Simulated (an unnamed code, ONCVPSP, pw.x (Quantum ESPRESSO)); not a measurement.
## Equation-of-state test of one ONCV potential (Pt)

Pt, optimised norm-conserving Vanderbilt (ONCV), made with ONCVPSP 4.0.1 (PBE, scalar-relativistic). Core [Kr] 4d10 4f14, reference 5s2 5p6 5d9 6s1. Waves: 5s+6s: rc 1.75 bohr, ncon 3, nbas 6, qcut 7.5 1/bohr, 2 projectors; 5p: rc 1.75 bohr, ncon 5, nbas 9, qcut 7 1/bohr, 1 projector; 5d: rc 1.75 bohr, ncon 3, nbas 7, qcut 7.3 1/bohr, local; f scattering state at 0.29 Ha: rc 2.30 bohr, ncon 5, nbas 8, qcut 4.2 1/bohr, 1 projector. Local part: the d channel. Core correction: none.

Crystal test: sc Pt in pw.x 7.5, no spin, 12³ k-points, Fermi–Dirac smearing 0.01 Ry, cutoffs 55/220 Ry. The reference is all-electron LAPW (unnamed code) with the same functional, mesh and smearing; V0 and B0 come from Birch–Murnaghan fits to the pressures at five volumes. Errors are pseudo minus all-electron; Δ is the rms difference of the E(V) curves that follow from these fits, minima aligned, over ±6 % about the mean V0. Mesh and smearing are coarse, so the numbers serve the comparison and aren't converged zero-temperature values; the lattice is a test structure that the element need not adopt.

```tsv
V (Å³/atom)	P all-electron (GPa)	P pseudo (GPa)
17.283	9.80	11.76
17.738	4.08	5.88
18.193	-0.80	0.86
18.648	-4.96	-3.41
19.103	-8.49	-7.04
```

All-electron: a0 = 2.626 Å (V0 = 18.11 Å³/atom), B0 = 184.3 GPa.

Pseudopotential: mean pressure error (GPa): +1.68; a0 (Å): 2.634; a0 error (%): +0.30; B0 error (%): -2.2; Δ (meV/atom): 6.6.

Task: At the middle volume, how do free energy and pressure move when the wave cutoff is lowered (ecutrho kept at four times it)?

Result:

| cutoff (Ry) | shift of F (meV/atom) | shift of P (GPa) |
| --- | --- | --- |
| 25 | +6382.6 | -217.74 |
| 33 | +964.0 | -46.17 |
| 44 | +44.3 | -3.80 |

The run at the middle volume (84 k-points, 8 iterations) took about 6.5 s on one core of a shared host (Intel(R) Xeon(R) 6975P-C, 32 threads, 124 GiB, load 12).
